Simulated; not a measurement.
Runs of the program on TePt. It takes space group P-6m2 (No. 187, hexagonal). Conventional cell: a = 3.955 Å, b = 3.955 Å, c = 3.860 Å, α = 90.00°, β = 90.00°, γ = 120.00°. Pt (site symmetry -6m2) has 6 Te at 2.99 Å as nearest neighbours. Te (site symmetry -6m2) is surrounded by 6 Pt at 2.99 Å. Measurements of this composition are mostly on another form, of space group No. 166.

```tsv
task	level	spin	U	fixed moment (μB)	cell	k mesh	smearing	hubbard projectors	double counting	gap on the mesh (eV)	pressure (GPa)	moment (μB)
single point	PBE	off	-	-	as given	8 × 8 × 7	fermi-dirac 0.05 eV	-	-	none	-11.6	-
single point	LDA+U	collinear, ferromagnetic start	Pt d U = 7 eV	2	as given	6 × 6 × 5	gaussian 0.05 eV	ortho-atomic (the default)	fll (the default)	-	-11.0	2.00
single point	LDA+U	collinear, random start	Pt d U = 4 eV	-	as given	6 × 6 × 5	gaussian 0.05 eV	ortho-atomic (the default)	fll (the default)	none	-16.6	0.00
single point	PBE	off	-	-	atoms moved at random, drawn with an rms of 0.05 Å	8 × 8 × 7	fermi-dirac 0.05 eV	-	-	none	-11.3	-
single point	LDA+U	collinear, ferromagnetic start	Pt d U = 7 eV	-	as given	6 × 6 × 5	gaussian 0.05 eV	ortho-atomic (the default)	fll (the default)	none	-15.9	0.00
single point	PBE+U	collinear, program default start	Pt d U = 7 eV	0	as given	6 × 6 × 5	gaussian 0.05 eV	ortho-atomic (the default)	fll (the default)	-	(a)	0.00
single point	LDA+U	collinear, program default start	Pt d U = 7 eV	-	as given	6 × 6 × 5	gaussian 0.05 eV	ortho-atomic (the default)	fll (the default)	none	-15.9	0.00
```

Alike in all rows: potentials or basis built-in PAW; cutoff (eV) 420.

Task: Fill in the values left out.

Result: (a) -10.2.

Caveats: the magnetic or orbital state may not be the lowest (some runs); the U is typed as a test and isn't derived for this compound (some runs); the PAW data sets come from PBE, with cores solved anew for the run's functional, which leaves a small shift of forces and pressure (some runs); the total moment is fixed, so each spin has its own Fermi level (some runs); the thresholds are loose for stress (some runs); the starting moments weren't kept (some runs).

A k mesh can miss the band edges, and the runs leave out spin-orbit coupling on Pt, Te.

A gap of «none» marks a metal or a gap under the smearing width.

Wall time of the runs with 2 atoms in the input: PBE single point (2 runs), 2.2 to 11 s each on one thread of Intel Xeon at 2.3 GHz; LDA+U single point (4 runs), 7.6 to 40 s each on 2 threads of Intel Xeon at 2.5 GHz (Skylake/Cascade Lake); PBE+U single point, 14 s on 2 threads of Intel Xeon at 2.5 GHz (Skylake/Cascade Lake). Launch command of the longest: `dft run input.yaml --threads 2 --pin off --max-ram 5632MiB --backend cpu --events-out ev --progress --plain --runs-dir out`. The times give a sense of scale, and aren't a controlled comparison. The hosts were shared with other jobs. The program was a development build.
